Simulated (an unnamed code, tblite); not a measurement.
## A script for LiTlS2 (GFN2-xTB)

These are simulated results from tblite 0.8.0, not measurements. The cell was built from a prototype and was relaxed with r2SCAN in plane waves (unnamed code). It may be hypothetical. All runs are without spin polarisation.

It is trigonal, P3m1 (No. 156); conventional cell a = 4.064 Å, c = 6.691 Å, 23.93 Å³ an atom. Li has 4 S at 2.40–2.57 Å; Tl has 4 S at 2.41–2.63 Å; S has 1 Li at 2.57 Å and 3 Tl at 2.63 Å; S has 3 Li at 2.40 Å and 1 Tl at 2.41 Å.

tblite solves periodic systems at the zone centre alone, so the script builds a cluster of 3×3×2 conventional cells (72 atoms), which folds in a coarse mesh of k points.

The script, run.py:

```python
import json
from ase import Atoms
from ase.build import make_supercell
from ase.units import Bohr, GPa, Hartree
from tblite.interface import Calculator

atoms = Atoms(['Li', 'Tl', 'S', 'S'],
              cell=[[4.06445495, 0.0, 0.0], [-2.03222748, 3.51992124, 0.0], [0.0, 0.0, 6.69116189]],
              scaled_positions=[[0.333333333, 0.666666667, -0.029706676], [0.666666667, 0.333333333, 0.532335318], [0.333333333, 0.666666667, 0.354455299], [0.666666667, 0.333333333, 0.892916059]],
              pbc=True)
cluster = make_supercell(atoms, [[3, 0, 0], [0, 3, 0], [0, 0, 2]])
calc = Calculator('GFN2-xTB', cluster.numbers, cluster.positions / Bohr, lattice=cluster.cell[:] / Bohr, periodic=cluster.pbc)
calc.set('temperature', 0.02 / Hartree)
calc.set('max-iter', 150)
res = calc.singlepoint()
levels = res.get('orbital-energies') * Hartree
nv = round(res.get('orbital-occupations').sum() / 2)
cells = len(cluster) // len(atoms)
out = {'energy_per_cell': res.get('energy') * Hartree / cells, 'homo': levels[nv - 1], 'lumo': levels[nv],
       'stress': (-res.get('virial') * Hartree / cluster.get_volume() / GPa).tolist(), 'charges': res.get('charges')[:len(atoms)].tolist(), 'electrons': 2 * nv / cells}
json.dump(out, open('results.json', 'w'))
for key, value in out.items():
    print(key, value)
```

Command: `python run.py`.

What it printed:

```
------------------------------------------------------------
  cycle        total energy    energy error   density error
------------------------------------------------------------
      1     -153.0452967267  -1.5331829E+02   5.0985509E-01
      2     -153.5569929684  -5.1169624E-01   2.2112510E-01
      3     -153.3311869034   2.2580606E-01   8.9371250E-02
      4     -153.5948522255  -2.6366532E-01   4.6578540E-02
      5     -153.9422259875  -3.4737376E-01   3.3906756E-02
      6     -153.9625735684  -2.0347581E-02   1.5285401E-02
      7     -153.9447606583   1.7812910E-02   2.3863970E-02
      8     -153.8901086352   5.4652023E-02   3.5198868E-02
      9     -153.8901077794   8.5581445E-07   3.5776405E-02
     10     -153.9087451462  -1.8637367E-02   3.2093120E-02
     11     -153.9656299136  -5.6884767E-02   2.5272995E-02
     12     -153.9400234753   2.5606438E-02   3.9979794E-02
     13     -153.9217152583   1.8308217E-02   4.0369275E-02
     14     -154.0604832391  -1.3876798E-01   3.6198257E-02
     15     -154.0709755495  -1.0492310E-02   3.6550586E-02
     16     -154.0798254706  -8.8499210E-03   3.4552075E-02
     17     -154.0975303314  -1.7704861E-02   2.7159808E-02
     18     -154.1059461397  -8.4158084E-03   1.8302749E-02
     19     -154.0533226810   5.2623459E-02   2.4403404E-02
     20     -154.0656585851  -1.2335904E-02   2.2821134E-02
     21     -154.0939176137  -2.8259029E-02   1.5009542E-02
     22     -154.0774017309   1.6515883E-02   2.0762428E-02
     23     -154.1025140811  -2.5112350E-02   1.2762306E-02
     24     -154.0990491725   3.4649085E-03   1.6417985E-02
     25     -154.1083373522  -9.2881797E-03   9.0927643E-03
     26     -154.1148558987  -6.5185465E-03   3.2687475E-03
     27     -154.1149153035  -5.9404747E-05   3.2305825E-03
     28     -154.1156117798  -6.9647638E-04   1.5558323E-03
     29     -154.1149069470   7.0483280E-04   2.6454497E-03
     30     -154.1152667939  -3.5984691E-04   2.2805803E-03
     31     -154.1155147832  -2.4798928E-04   2.0484940E-03
     32     -154.1155521218  -3.7338575E-05   2.2343729E-03
     33     -154.1154513738   1.0074799E-04   2.6020629E-03
     34     -154.1155685967  -1.1722292E-04   2.0516665E-03
     35     -154.1155475348   2.1061944E-05   2.1746821E-03
     36     -154.1155468373   6.9752079E-07   2.1806051E-03
     37     -154.1155871867  -4.0349480E-05   1.9468147E-03
     38     -154.1156278664  -4.0679687E-05   1.7149826E-03
     39     -154.1156857451  -5.7878629E-05   1.0650624E-03
     40     -154.1157040596  -1.8314518E-05   6.4631299E-04
     41     -154.1157095663  -5.5067466E-06   4.3886594E-04
     42     -154.1157098940  -3.2768355E-07   4.2369662E-04
     43     -154.1157096490   2.4497788E-07   4.3411455E-04
     44     -154.1157100743  -4.2523573E-07   3.8979320E-04
     45     -154.1157087669   1.3073237E-06   2.3548304E-04
     46     -154.1157129748  -4.2078147E-06   1.4003058E-04
     47     -154.1157134444  -4.6959988E-07   1.1438509E-04
     48     -154.1157135666  -1.2223299E-07   8.8020209E-05
     49     -154.1157143149  -7.4829470E-07   2.2640797E-05
     50     -154.1157143378  -2.2919863E-08   2.0435626E-05
     51     -154.1157143487  -1.0873947E-08   1.6846619E-05
------------------------------------------------------------

energy_per_cell -232.98345530906357
homo -10.59200316351599
lumo -10.592003078272842
stress [[-11.011033947364398, 4.2182185827432804e-05, 2.2183615040526684e-06], [4.218218582749306e-05, -11.010985291208192, -1.2894396621223067e-06], [2.2183615041030305e-06, -1.2894396621498397e-06, -21.166576533556068]]
charges [0.5804286934174808, 0.1254353558887542, -0.22419133067017527, -0.48165632962303984]
electrons 16.0
```

The cycle table is in hartree for the whole cluster, and the lines after it are in eV (the energy for one cell). The printed stress is in GPa and positive in compression, and the pressure is its mean diagonal.

GFN2-xTB gives no gap at the points read. On the same cell, plane-wave PBE (unnamed code, 12×12×4 k points and the special points) gives a gap of 0.08 eV and r2SCAN a gap of 0.35 eV; on shared hosts these took about 9.1 and 21 core-seconds on the 4-atom cell. Spin-orbit coupling, left out in all these runs, can cut or reorder the gap by tenths of an eV, up to about 1 eV with Pb or Bi.

The pressure on this cell is -14.4 GPa (positive in compression).

xTB was fitted mostly to molecules, and a small cluster samples few k points, so gaps, pressures and kinks along a curve can be far from a solid's.

Spin-orbit coupling is left out; in compounds of Pb, Bi, Tl or Hg it can lower a gap by up to about 1 eV, split its edges or invert the bands.
